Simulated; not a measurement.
All numbers below come from an electronic-structure code, DFT PBE, scalar-relativistic, plane waves, PAW. Settings: cutoff 420 eV, Γ-centred meshes spaced at most about 0.3 Å⁻¹, and about 0.25 Å⁻¹ or finer for metals (2π included), Gaussian smearing. No spin polarisation in the final relaxations.

All energies are static (0 K, no zero-point motion). All come from trial cells, and lower structures may exist.

Question: Order these relaxed structures of SiTeS by energy, lowest first, with the energy over the lowest of them.
A.

```
CELL_PARAMETERS angstrom
3.37284 0.00000 0.00000
0.00000 3.37284 0.00000
0.00000 0.00000 5.74366
ATOMIC_POSITIONS crystal
Si 0.00000 0.00000 0.00000
Te 0.00000 0.00000 0.50000
S 0.50000 0.50000 0.00000
```

B.

```
CELL_PARAMETERS angstrom
4.76525 0.00000 0.00000
-2.38263 4.12683 0.00000
0.00000 0.00000 3.29158
ATOMIC_POSITIONS crystal
Si 0.00000 0.00000 0.00000
Te 0.33333 0.66667 0.50000
S 0.66667 0.33333 0.50000
```

C.

```
CELL_PARAMETERS angstrom
3.10202 0.00000 0.00000
0.00000 3.10202 0.00000
0.00000 0.00000 8.10699
ATOMIC_POSITIONS crystal
Si 0.00000 0.00000 0.68867
Te 0.50000 0.50000 0.06275
S 0.50000 0.50000 0.55868
```

D.

```
CELL_PARAMETERS angstrom
4.29533 0.00000 0.00000
-2.14767 3.71987 0.00000
0.00000 0.00000 3.95223
ATOMIC_POSITIONS crystal
Si 0.66667 0.33333 0.50000
Te 0.00000 0.00000 0.00000
S 0.33333 0.66667 0.50000
```

Answer: A (0 meV/atom), C (177 meV/atom), D (475 meV/atom), B (702 meV/atom). Forms: A P4/mmm; C P4mm; D P-6m2; B P-6m2. Even the lowest lies +0.03 eV/atom against the elements.

Weakly bound directions are ill-defined at this level, which has no dispersion term (P4mm), and this can change margins and order among such cells. Spin–orbit coupling, which can matter for Te, is left out. Cells relaxed within their symmetry can be saddle points. Some structure types and database cells were kept out of the candidates from the start, so a known form may be missing.

Time and hardware: 4 of the runs behind this (PBE cell relaxation; inputs of 3 atoms) needed 2.2 to 4.4 min of wall time each, on one thread of Intel Xeon at 2.5 GHz (Skylake/Cascade Lake). Launch command: `dft run input.yaml --threads 1 --pin off --max-ram 2560MiB --backend cpu --events-out ev --progress --plain --runs-dir out`. The hosts were shared, and the program was a development build.
